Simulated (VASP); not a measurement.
# Au (Fm-3m) in VASP: further runs, part 3 of 3

VASP 6.6.1.

## 4. Single point, PBE

This run uses another cell than the first one, of 17.97 Å³/atom, 1.081 times its volume.

INCAR reads:

```
ALGO = Normal ; EDIFF = 1E-6
ENCUT = 320 ; GGA = PE
ISIF = 2 ; ISMEAR = -1
LASPH = T ; LCHARG = F
LREAL = F ; LWAVE = F
NBANDS = 198 ; NELM = 100
PREC = Accurate ; SIGMA = 0.05
```

KPOINTS reads:

```
k-points
0
Gamma
  5 5 5
```

POSCAR reads:

```
Au
1.0
    8.3160000000      0.0000000000      0.0000000000
    0.0000000000      8.3160000000      0.0000000000
    0.0000000000      0.0000000000      8.3160000000
Au
32
Direct
    0.0000000000      0.0000000000      0.0000000000
    0.0000000000      0.0000000000      0.5000000000
    0.0000000000      0.5000000000      0.0000000000
    0.0000000000      0.5000000000      0.5000000000
    0.5000000000      0.0000000000      0.0000000000
    0.5000000000      0.0000000000      0.5000000000
    0.5000000000      0.5000000000      0.0000000000
    0.5000000000      0.5000000000      0.5000000000
    0.0000000000      0.2500000000      0.2500000000
    0.0000000000      0.2500000000      0.7500000000
    0.0000000000      0.7500000000      0.2500000000
    0.0000000000      0.7500000000      0.7500000000
    0.5000000000      0.2500000000      0.2500000000
    0.5000000000      0.2500000000      0.7500000000
    0.5000000000      0.7500000000      0.2500000000
    0.5000000000      0.7500000000      0.7500000000
    0.2500000000      0.0000000000      0.2500000000
    0.2500000000      0.0000000000      0.7500000000
    0.2500000000      0.5000000000      0.2500000000
    0.2500000000      0.5000000000      0.7500000000
    0.7500000000      0.0000000000      0.2500000000
    0.7500000000      0.0000000000      0.7500000000
    0.7500000000      0.5000000000      0.2500000000
    0.7500000000      0.5000000000      0.7500000000
    0.2500000000      0.2500000000      0.0000000000
    0.2500000000      0.2500000000      0.5000000000
    0.2500000000      0.7500000000      0.0000000000
    0.2500000000      0.7500000000      0.5000000000
    0.7500000000      0.2500000000      0.0000000000
    0.7500000000      0.2500000000      0.5000000000
    0.7500000000      0.7500000000      0.0000000000
    0.7500000000      0.7500000000      0.5000000000
```

Potentials or basis: VASP PAW PBE potentials, release 64 (Au).

Started as:

```console
cat potpaw_PBE.64/Au/POTCAR > POTCAR
mpirun -np 1 vasp_std > vasp.out
```

OUTCAR:

```text
EDIFF = 1E-6
   ENCUT = 320
   GGA = PE
   ISIF = 2
   ISMEAR = -1
   LASPH = T
   LREAL = F
   NELM = 100
   PREC = Accurate

 ion  position               nearest neighbor table
   1  0.000  0.000  0.000-   9 2.94  10 2.94  11 2.94  12 2.94  17 2.94  18 2.94  21 2.94  22 2.94
                            25 2.94  27 2.94  29 2.94  31 2.94
   2  0.000  0.000  0.500-   9 2.94  10 2.94  11 2.94  12 2.94  17 2.94  18 2.94  21 2.94  22 2.94
                            26 2.94  28 2.94  30 2.94  32 2.94
   3  0.000  0.500  0.000-   9 2.94  10 2.94  11 2.94  12 2.94  19 2.94  20 2.94  23 2.94  24 2.94
                            25 2.94  27 2.94  29 2.94  31 2.94
   4  0.000  0.500  0.500-   9 2.94  10 2.94  11 2.94  12 2.94  19 2.94  20 2.94  23 2.94  24 2.94
                            26 2.94  28 2.94  30 2.94  32 2.94
   5  0.500  0.000  0.000-  13 2.94  14 2.94  15 2.94  16 2.94  17 2.94  18 2.94  21 2.94  22 2.94
                            25 2.94  27 2.94  29 2.94  31 2.94
   6  0.500  0.000  0.500-  13 2.94  14 2.94  15 2.94  16 2.94  17 2.94  18 2.94  21 2.94  22 2.94
                            26 2.94  28 2.94  30 2.94  32 2.94
   7  0.500  0.500  0.000-  13 2.94  14 2.94  15 2.94  16 2.94  19 2.94  20 2.94  23 2.94  24 2.94
                            25 2.94  27 2.94  29 2.94  31 2.94
   8  0.500  0.500  0.500-  13 2.94  14 2.94  15 2.94  16 2.94  19 2.94  20 2.94  23 2.94  24 2.94
                            26 2.94  28 2.94  30 2.94  32 2.94
   9  0.000  0.250  0.250-   1 2.94   2 2.94   3 2.94   4 2.94  17 2.94  19 2.94  21 2.94  23 2.94
[... 33 lines left out ...]
  26  0.250  0.250  0.500-   2 2.94   4 2.94   6 2.94   8 2.94   9 2.94  10 2.94  13 2.94  14 2.94
                            17 2.94  18 2.94  19 2.94  20 2.94
  27  0.250  0.750  0.000-   1 2.94   3 2.94   5 2.94   7 2.94  11 2.94  12 2.94  15 2.94  16 2.94
                            17 2.94  18 2.94  19 2.94  20 2.94
  28  0.250  0.750  0.500-   2 2.94   4 2.94   6 2.94   8 2.94  11 2.94  12 2.94  15 2.94  16 2.94
                            17 2.94  18 2.94  19 2.94  20 2.94
  29  0.750  0.250  0.000-   1 2.94   3 2.94   5 2.94   7 2.94   9 2.94  10 2.94  13 2.94  14 2.94
                            21 2.94  22 2.94  23 2.94  24 2.94
  30  0.750  0.250  0.500-   2 2.94   4 2.94   6 2.94   8 2.94   9 2.94  10 2.94  13 2.94  14 2.94
                            21 2.94  22 2.94  23 2.94  24 2.94
  31  0.750  0.750  0.000-   1 2.94   3 2.94   5 2.94   7 2.94  11 2.94  12 2.94  15 2.94  16 2.94
                            21 2.94  22 2.94  23 2.94  24 2.94
  32  0.750  0.750  0.500-   2 2.94   4 2.94   6 2.94   8 2.94  11 2.94  12 2.94  15 2.94  16 2.94
                            21 2.94  22 2.94  23 2.94  24 2.94

  LATTYP: Found a simple cubic cell.
 ALAT       =     8.3160000000

  Lattice vectors:

 A1 = (   8.3160000000,   0.0000000000,   0.0000000000)
 A2 = (   0.0000000000,   8.3160000000,   0.0000000000)
 A3 = (   0.0000000000,   0.0000000000,   8.3160000000)

Analysis of symmetry for initial positions (statically):
=====================================================================
 Subroutine PRICEL returns following result:

  LATTYP: Found a face centered cubic cell.
 ALAT       =     4.1580000000

  Lattice vectors:

 A1 = (   2.0790000000,  -2.0790000000,   0.0000000000)
 A2 = (   2.0790000000,   0.0000000000,   2.0790000000)
 A3 = (   0.0000000000,  -2.0790000000,   2.0790000000)

  32 primitive cells build up your supercell.

 Routine SETGRP: Setting up the symmetry group for a
 simple cubic supercell.

 Subroutine GETGRP returns: Found 48 space group operations
 (whereof 48 operations were pure point group operations)
 out of a pool of 48 trial point group operations.

The static configuration has the point symmetry O_h .

Analysis of symmetry for dynamics (positions and initial velocities):
[... 90 lines left out ...]
   dimension x,y,z NGXF=   100 NGYF=  100 NGZF=  100
   ions per type =              32
   NGX,Y,Z   is equivalent  to a cutoff of  10.00, 10.00, 10.00 a.u.
   NGXF,Y,Z  is equivalent  to a cutoff of  19.99, 19.99, 19.99 a.u.
 SYSTEM =  unknown system
   PREC   = accura    normal or accurate (medium, high low for compatibility)
   ISTART =      0    job   : 0-new  1-cont  2-samecut
   ICHARG =      2    charge: 1-file 2-atom 10-const
   ISPIN  =      1    spin polarized calculation?
   LNONCOLLINEAR =      F non collinear calculations
   LSORBIT =      F    spin-orbit coupling
   LASPH  =      T    aspherical Exc in radial PAW
   ENCUT  =  320.0 eV  23.52 Ry    4.85 a.u.  12.13 12.13 12.13*2*pi/ulx,y,z
   NELM   =    100;   NELMIN=  2; NELMDL= -5     # of ELM steps
   EDIFF  = 0.1E-05   stopping-criterion for ELM
   LREAL  =      F    real-space projection
   EDIFFG = 0.1E-04   stopping-criterion for IOM
   NSW    =      0    number of steps for IOM
   IBRION =     -1    ionic relax: 0-MD 1-quasi-New 2-CG
   NFREE  =      0    steps in history (QN), initial steepest desc. (CG)
   ISIF   =      2    stress and relaxation
   ISYM   =      2    0-nonsym 1-usesym 2-fastsym
   POTIM  = 0.5000    time-step for ionic-motion
   TEBEG  =    0.0;   TEEND  =   0.0 temperature during run
   PSTRESS=    0.0 pullay stress
   NELECT =     352.0000    total number of electrons
   NUPDOWN=      -1.0000    fix difference up-down
   EMIN   =  10.00;   EMAX   =-10.00  energy-range for DOS
   EFERMI =   0.00;   METHOD = LEGACY
   ISMEAR =    -1;   SIGMA  =   0.05  broadening in eV -4-tet -1-fermi 0-gaus
   EFERMI_NEDOS =   21; number of points for ismear=-14 and -15
   IALGO  =     38    algorithm
   IMIX   =      4    mixing-type and parameters
     AMIX     =   0.40;   BMIX     =  1.00
     AMIX_MAG =   1.60;   BMIX_MAG =  1.00
  volume/ion in A,a.u.               =      17.97       121.28
  Fermi-wavevector in a.u.,A,eV,Ry     =   1.389978  2.626677 26.286982  1.932039
  Thomas-Fermi vector in A             =   2.513957
   LORBIT       =      0    0 simple, 1 ext, 2 COOP (PROOUT), +10 PAW based schemes
   GGA     = PE    functional components
   LHFCALC =     F    Hartree Fock is set to
   AEXX    =    0.0000 exact exchange contribution
   IVDW    =     0    specifies the selected vdW correction
   LEPSILON=     F    determine dielectric tensor
   LRPA    =     F    only Hartree local field effects (RPA)
 non-spin polarized calculation
  energy-cutoff  :      320.00
  volume of cell :      575.10
 maximum number of plane-waves:      7497
 NGX is ok and might be reduce to    50
   NGX = 25   NGY = 25   NGZ = 25

 number of electron     351.9999814 magnetization

 Free energy of the ion-electron system (eV)
  ---------------------------------------------------
  ext. energy  EPLUGINS =         0.00000000
  ---------------------------------------------------
  free energy    TOTEN  =      -103.19407977 eV

  energy without entropy =     -103.11871131  energy(sigma->0) =     -103.15639554

 E-fermi :   8.5917     XC(G=0): -12.3997

 val. band max:        8.5615182257   @ k =   0.4000   0.2000   0.2000
 cond. band min:       8.6552888051   @ k =   0.4000   0.4000   0.2000
 fundamental gap:      0.0937705794
 Fermi energy:         8.5917218790

 k-point     1 :       0.0000    0.0000    0.0000
  band No.  band energies     occupation
      1      -0.6950      2.00000
      2       1.6341      2.00000
      3       1.6341      2.00000
      4       1.6341      2.00000
      5       1.6341      2.00000
      6       1.6341      2.00000
[... 1899 lines left out ...]
    187      10.3479      0.00000
    188      10.3479      0.00000
 [bands above 188 left out]

------------------------ aborting loop because EDIFF is reached ----------------------------------------

  FORCE on cell =-STRESS in cart. coord.  units (eV):
  Direction    XX          YY          ZZ          XY          YZ          ZX
  --------------------------------------------------------------------------------------
  -------------------------------------------------------------------------------------
  Total       -3.3962399     -3.3962399     -3.3962399     -0.0000000     -0.0000000      0.0000000
  in kB       -9.4616199     -9.4616199     -9.4616199     -0.0000000     -0.0000000      0.0000000
  external PRESSURE =      -9.4616199 kB  Pullay stress =       0.0000000 kB

 VOLUME and BASIS-vectors are now :
 -----------------------------------------------------------------------------
  energy-cutoff  :      320.00
  volume of cell :      575.10
      direct lattice vectors                 reciprocal lattice vectors
     8.316000000  0.000000000  0.000000000     0.120250120  0.000000000  0.000000000
     0.000000000  8.316000000  0.000000000     0.000000000  0.120250120  0.000000000
     0.000000000  0.000000000  8.316000000     0.000000000  0.000000000  0.120250120

 POSITION                                       TOTAL-FORCE (eV/Angst)
 -----------------------------------------------------------------------------------
      0.00000      0.00000      0.00000        -0.000000      0.000000     -0.000000
      0.00000      0.00000      4.15800         0.000000     -0.000000      0.000000
      0.00000      4.15800      0.00000         0.000000     -0.000000      0.000000
      0.00000      4.15800      4.15800         0.000000      0.000000      0.000000
      4.15800      0.00000      0.00000        -0.000000      0.000000     -0.000000
      4.15800      0.00000      4.15800         0.000000     -0.000000      0.000000
[... 24 lines left out ...]
      6.23700      6.23700      0.00000         0.000000     -0.000000      0.000000
      6.23700      6.23700      4.15800         0.000000      0.000000     -0.000000
 -----------------------------------------------------------------------------------
    total drift:                                0.000000      0.000000     -0.000000

  FREE ENERGIE OF THE ION-ELECTRON SYSTEM (eV)
  ---------------------------------------------------
  free  energy   TOTEN  =      -103.1940797682 eV

  energy  without entropy=     -103.1187113141  energy(sigma->0) =     -103.15639554
```

Wall time 12 min (1 thread of Intel Xeon Platinum 8559C (Emerald Rapids), shared host); peak memory 0.55 GiB.

What came out:

```yaml
Free_energy: -103.1941 eV
Pressure: -0.9 GPa
Band_gap_on_the_k_mesh: none (metal or under the smearing width)
```

Levels at points of the mesh, in eV from the Fermi level:
| k point | band 172 | band 173 | band 174 | band 175 | band 176 | band 177 | band 178 | band 179 | band 180 | band 181 |
| --- | --- | --- | --- | --- | --- | --- | --- | --- | --- | --- |
| (0.00, 0.00, 0.00) | -0.31 | -0.31 | -0.31 | -0.31 | -0.31 | -0.31 | -0.31 | -0.31 | -0.31 | -0.31 |

Spin-orbit coupling is left out, which matters for the levels of Au.

## 5. Overview

| level | potentials or basis | cell | gap on the mesh (eV) | pressure (GPa) |
| --- | --- | --- | --- | --- |
| LDA | VASP PAW LDA potentials, release 64 (Au) | Fm-3m, 16.62 Å³/atom | none | -0.8 |
| PBEsol | VASP PAW PBE potentials, release 64 (Au) | Fm-3m, 16.99 Å³/atom | none | -0.7 |
| PBE | VASP PAW PBE potentials, release 64 (Au) | Fm-3m, 17.97 Å³/atom | none | -0.9 |

Alike in all rows: task single point; no spin polarisation; k mesh 5 × 5 × 5; cutoff (eV) 320; smearing fermi-dirac 0.05 eV.

Caveats: the PAW data sets were made with another functional, which shifts forces and pressure a little (some runs).

Absolute energies hang on the potentials; compare differences alone.
